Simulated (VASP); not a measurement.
Here is a VASP 6.6.1 calculation.

File INCAR:

```
SYSTEM = H
PREC     = Accurate       ! precision mode
ENCUT    = 600            ! plane-wave cutoff, eV
EDIFF    = 1E-7           ! SCF threshold, eV
ISMEAR   = 0              ! smearing method
SIGMA    = 0.01           ! smearing width, eV
LREAL    = .False.        ! projectors in reciprocal space
LASPH    = .True.         ! aspherical terms in the spheres
NELM     = 80             ! most SCF steps
ALGO     = Fast           ! electronic algorithm
ISIF     = 2              ! what is computed and relaxed
LWAVE    = .False.        ! write WAVECAR
LCHARG   = .False.        ! write CHGCAR
IBRION   = 2              ! ionic algorithm
NSW      = 30             ! ionic steps
EDIFFG   = -0.005         ! ionic threshold
ISYM     = 0
```

File KPOINTS:

```
regular mesh
0
Gamma
  1 1 1
  0 0 0
```

File POSCAR:

```
H
1.0
   12.0000000000      0.0000000000      0.0000000000
    0.0000000000     12.4000000000      0.0000000000
    0.0000000000      0.0000000000     13.0000000000
H
2
Direct
    0.5000000000      0.5000000000      0.4715000000
    0.5000000000      0.5000000000      0.5285000000
```

Potentials or basis: VASP PAW LDA potentials, release 64 (H).

The run is started by

```console
$ cat potpaw_LDA.64/H/POTCAR > POTCAR
$ mpirun -np 1 vasp_std > vasp.out
```

(1) Estimate the energy gained by relaxing.

(2) Estimate the gap between the frontier levels.

## Answers

(1) 5.1 meV/atom.

(2) 10.05 eV.

Run time: the LDA relaxation behind this (2 atoms in its input) took 2.4 min on one MPI rank of AMD EPYC 7R13 (Zen 3). The host was shared with other jobs, which can slow a run.
